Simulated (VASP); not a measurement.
# VASP inputs for SrZrN$_{2}$ (II-IV-N2 ordering on rocksalt lattice)

INCAR

```
ENCUT = 520
SIGMA = 0.02
LWAVE = .FALSE.
LASPH = .TRUE.
IBRION = -1
LCHARG = .TRUE.
NBANDS = 24
LELF = .TRUE.
GGA = PE
ISIF = 2
LREAL = .FALSE.
EDIFF = 1E-7
NELM = 120
NSW = 0
ISMEAR = -1
PREC = Accurate
```

KPOINTS

```
KPOINTS created by Atomic Simulation Environment
0
Gamma
8 8 8
0 0 0
```

KPOINTS_OPT

```
special points
9
Reciprocal
0.0000000000 0.0000000000 0.0000000000 1
0.5000000000 0.5000000000 0.5000000000 1
0.8152786279 0.1847213721 0.5000000000 1
0.5000000000 -0.1847213721 0.1847213721 1
0.5000000000 0.0000000000 0.0000000000 1
0.3423606860 -0.3423606860 0.0000000000 1
0.6576393140 0.0000000000 0.3423606860 1
0.5000000000 0.0000000000 0.5000000000 1
0.0000000000 0.5000000000 0.5000000000 1
```

POSCAR

```
Sr Zr N
 1.0000000000000000
     1.6864794299337513    0.9736893528383836    5.9167005262091825
    -1.6864794299337513    0.9736893528383836    5.9167005262091825
    -0.0000000000000000   -1.9473787057266694    5.9167005262009713
 Sr  Zr  N
   1   1   2
Cartesian
  1.6864794299337513  0.9736893528383836  5.9167005262091825
 -0.0000000000000000 -0.0000000000249510  8.8750507893096682
  0.0000000000000000 -0.0000000000116502  4.1439819473061466
 -0.0000000000000001 -0.0000000000382519 13.6061196313131898
```

VASP ran with the recommended PBE PAW datasets (32 valence electrons in the cell).

What does this run give?

gap between bands v and c 0.27 eV; least direct gap 0.76 eV; pressure 1.8 GPa; largest force 0.03 eV/Å.

Band v is the last that the valence electrons fill when counted band by band, and c is the next. Levels in eV from the top of v:

```csv
point,v−1,v,c,c+1
Γ,0.00,0.00,2.39,2.61
T,-0.47,-0.47,2.88,2.88
H_2,-1.77,-1.31,2.52,3.81
H_0,-1.77,-1.31,2.52,3.81
L,-1.74,-1.07,2.08,2.50
S_0,-1.81,-1.27,2.58,4.03
S_2,-1.81,-1.27,2.58,4.03
F,-0.56,-0.49,0.27,4.63
```

Cost: the PBE single point behind this (4 atoms in its input) took 5 min of wall time on one MPI rank of Intel Xeon Platinum 8488C. Launch command: `mpirun -np 1 vasp_std`. The host was shared with other jobs, which can slow a run.
